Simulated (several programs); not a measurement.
# GeSe2 (1T monolayer) from semi-empirical methods to plane-wave DFT

A free-standing 1T monolayer of GeSe2, relaxed with r2SCAN in the unnamed code, was computed with several methods. In-plane lattice: a = 3.605 Å, b = 3.605 Å, γ = 120.0°; thickness between the outer nuclei 2.98 Å. Ge has 6 Se at 2.56 Å; Se has 3 Ge at 2.56 Å. No spin polarisation and no zero-point or thermal motion; the cell was built from a prototype and may be hypothetical.

```yaml
crystal:
  lattice:
    - [3.60550, 0.00000, 0.00000]
    - [-1.80275, 3.12245, 0.00000]
    - [0.00000, 0.00000, 29.60692]
  atoms:
    - { symbol: Ge, position: [0.00000, 0.00000, 0.30398] }
    - { symbol: Se, position: [0.33333, 0.66667, 0.35423] }
    - { symbol: Se, position: [0.66667, 0.33333, 0.25373] }
```
Two periodic directions, a and b.

Gaps and times are for a single point on this cell. Times are rough, from shared hosts (AMD EPYC 7R13 Processor; Arm Neoverse V1; NVIDIA H100 80GB HBM3), and each method has its own mesh and cell size. PM6 (MOPAC), PM7 (MOPAC), GFN1-xTB (tblite), GFN2-xTB (tblite) treat a cluster of cells at its zone centre, which samples few k points: where these miss a band edge, the gap comes out too large for that reason alone. Gaps from k meshes are read at a limited set of points (mesh, symmetry points, PBE's band edges), so each method's own least gap may be somewhat smaller. xTB and the PM methods were fitted mostly to molecules, and can miss a solid's gap by electronvolts. Minimal bases can be far off for gaps. Times of the plane-wave ladder aren't listed, since it ran on unlike processors and cards. d marks a direct gap, i an indirect one (no mark: not told apart), a dash a value that wasn't computed or didn't pass its checks.

```
                              method              kind      gap (eV)  atoms computed  processor time
                         PM6 (MOPAC)    semi-empirical          3.82         cluster               –
                         PM7 (MOPAC)    semi-empirical          2.59         cluster               –
                   GFN1-xTB (tblite)     tight binding          1.71         cluster               –
                   GFN2-xTB (tblite)     tight binding          1.05         cluster               –
light PBE (260 eV and a coarse mesh)  light plane-wave          0.01               3             4 s
              PBE/single zeta (GPAW)       small basis        0.26 i               3               –
                                 LDA         semilocal  overlap 0.09               3               –
                             PBE+SOC         semilocal        0.03 i               3               –
                                 PBE         semilocal          0.01               3               –
                                PBE0            hybrid        1.21 i               3               –
                              r2SCAN         semilocal        0.23 i               3               –
                               HSE06            hybrid        0.56 i               3               –
                           HSE06+SOC            hybrid        0.57 i               3               –
```

Against HSE06 (0.56 eV) and with closed or daggered gaps left aside, the nearest gap at the points sampled is that of HSE06+SOC (+0.01 eV) and the farthest that of PM6 (MOPAC) (+3.26 eV). HSE06 is only a yardstick of convenience, and nearness to it can be luck.

With PBE the bands overlap or touch, or nearly. Semilocal functionals can close a real gap, so this doesn't show a metal; small gaps of other methods may in turn close between the points read or with spin-orbit coupling, and the solid may be a semimetal.

Only the rows marked +SOC include spin-orbit coupling.
